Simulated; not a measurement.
# Y3Co: magnetic states

An exercise on one series of results from a longer session: the logs are not shown, and one member is left open.

Program: an electronic-structure code. Level of theory: DFT PBE, scalar-relativistic, plane waves, PAW. These are calculated values, not measurements.

### Starting point

Symmetry: Fm-3m, No. 225, cubic system. Conventional cell: a = 7.608 Å, b = 7.608 Å, c = 7.608 Å, α = 90.00°, β = 90.00°, γ = 90.00°. Around Y (site symmetry -43m) lie 4 Y at 3.29 Å and 4 Co at 3.29 Å. Y (site symmetry m-3m) is surrounded by 8 Y at 3.29 Å. Co (site symmetry m-3m) has 8 Y at 3.29 Å as nearest neighbours.

As a file:

```
Y Co
1.0
     0.00000    3.80422    3.80422
     3.80422    0.00000    3.80422
     3.80422    3.80422    0.00000
Y Co
3 1
Direct
  0.25000 0.25000 0.25000
  0.75000 0.75000 0.75000
  0.50000 0.50000 0.50000
  0.00000 0.00000 0.00000
```

This is a hypothetical structure, made by putting the elements on a prototype's sites.

Set-up of the first run:

(A quick probe on a coarse mesh, which set the mesh and smearing, is not shown.)

Contents of input.yaml:

```yaml
crystal:
  lattice:
    - [0.0, 3.8042243811, 3.8042243811]
    - [3.8042243811, 0.0, 3.8042243811]
    - [3.8042243811, 3.8042243811, 0.0]
  atoms:
    - { symbol: "Y", position: [0.25, 0.25, 0.25], spin: -0.12 }
    - { symbol: "Y", position: [0.75, 0.75, 0.75], spin: -0.12 }
    - { symbol: "Y", position: [0.5, 0.5, 0.5] }
    - { symbol: Co, position: [0.0, 0.0, 0.0], spin: 1.64 }
basis:
  ecutwfc: 420
kpoints:
  mp_grid: { grid: [10, 10, 10] }
hamiltonian:
  xc: pbe
scf:
  occupations: { method: gaussian, width: 0.1 }
output:
  forces: true
  stress: true
  eigenvalues: true
  populations: true
magnetization:
  spin_polarized: true
relax:
  adjacent_minimum: "off"
  f_tol: 0.01
  max_steps: 80
  cell: { stress_tol: 0.05 }
```

Started as:

```console
> dft run input.yaml --threads 1 --pin off --max-ram 2560MiB --backend cpu --events-out ev --progress --plain --runs-dir out
```

Steps of the session up to this table: Full relaxation; Second relaxation; Start: no spin polarisation; Magnetic start: ferromagnetic; Start: large parallel starting moments; Magnetic start: antiferromagnetic, doubled cell, propagation vector (0, 0, 1/2); Start: antiferromagnetic, doubled cell, propagation vector (0, 1/2, 1/2); Start: small parallel starting moments.

One table of the session follows, with a row left open; its other results are not shown here.

It belongs to the step «Which state is lowest». 

```
                                                            start  energy above the lowest (meV/atom)
  antiferromagnetic, doubled cell, propagation vector (0, 0, 1/2)                                0.00
antiferromagnetic, doubled cell, propagation vector (0, 1/2, 1/2)                                   ?
                                                    ferromagnetic                                4.17
                                  large parallel starting moments                                4.17
                                  small parallel starting moments                                4.17
                                                          no spin                                16.7
```

**Question.** Estimate the row for antiferromagnetic, doubled cell, propagation vector (0, 1/2, 1/2).

As computed: energy above the lowest (meV/atom): 2.49. In the column «energy above the lowest (meV/atom)» it lies between antiferromagnetic, doubled cell, propagation vector (0, 0, 1/2) (0.00) and ferromagnetic (4.17).

Wall time of the runs, where recorded: PBE single point (7 runs, 4 to 8 atoms), 14 s to 3.2 min each; PBE cell relaxation (2 runs, 4 atoms), 1.7 to 2.9 min each. They ran on one thread of Intel Xeon at 2.5 GHz (Skylake/Cascade Lake). Each time covers all that its run computed. The hosts were shared, so the times are rough. The program was a development build.
